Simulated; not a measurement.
Cu Kα1 powder pattern (kinematic, no thermal factors).
```
2θ (°)  relative intensity
 15.93                   2
 24.79                 100
 28.70                   3
 28.70                   6
 41.03                  71
 48.53                  16
 48.53                  32
 50.84                   3
 59.42                   4
 59.42                   8
 65.38                  13
 65.38                   6
 67.30                   1
 67.30                   2
 74.75                   8
 74.75                  15
 80.16                   4
 80.16                   4
 80.16                   7
 89.00                   5
 89.00                   3
```

The pattern is computed from a structure relaxed with the program, DFT PBE, scalar-relativistic, plane waves, PAW. No spin polarisation. Its elements are Al, Ga, Sb.

Give the structure.

AlGa₃Sb₄.
Space group I-42m (No. 121). a = 6.217 Å, b = 6.217 Å, c = 12.434 Å, α = 90.00°, β = 90.00°, γ = 90.00°
```json
{"atom": "Al", "site": "2a", "symmetry": "-42m", "x": "0.0000", "y": "0.0000", "z": "0.0000"}
{"atom": "Ga", "site": "4d", "symmetry": "-4..", "x": "0.0000", "y": "0.5000", "z": "0.2500"}
{"atom": "Ga", "site": "2b", "symmetry": "-42m", "x": "0.5000", "y": "0.5000", "z": "0.0000"}
{"atom": "Sb", "site": "8i", "symmetry": "..m", "x": "0.2504", "y": "0.2504", "z": "0.1250"}
```

A pattern alone doesn't exclude other cells with like lines; this is the one computed.

It was reached by relaxing an invented guess, and it needn't be the stable form of this composition.

Wall-clock times with 8 atoms in the input, where recorded: PBE cell relaxation, 5 min; PBE single point, 8.9 min. They ran on one thread of Intel Xeon Platinum 8259CL (Skylake/Cascade Lake). Launch command: `dft run input.yaml --threads 1 --pin off --max-ram 2560MiB --backend cpu --events-out ev --progress --plain --runs-dir out`. The times give a sense of scale, and aren't a controlled comparison. The hosts were shared, and the program was a development build.
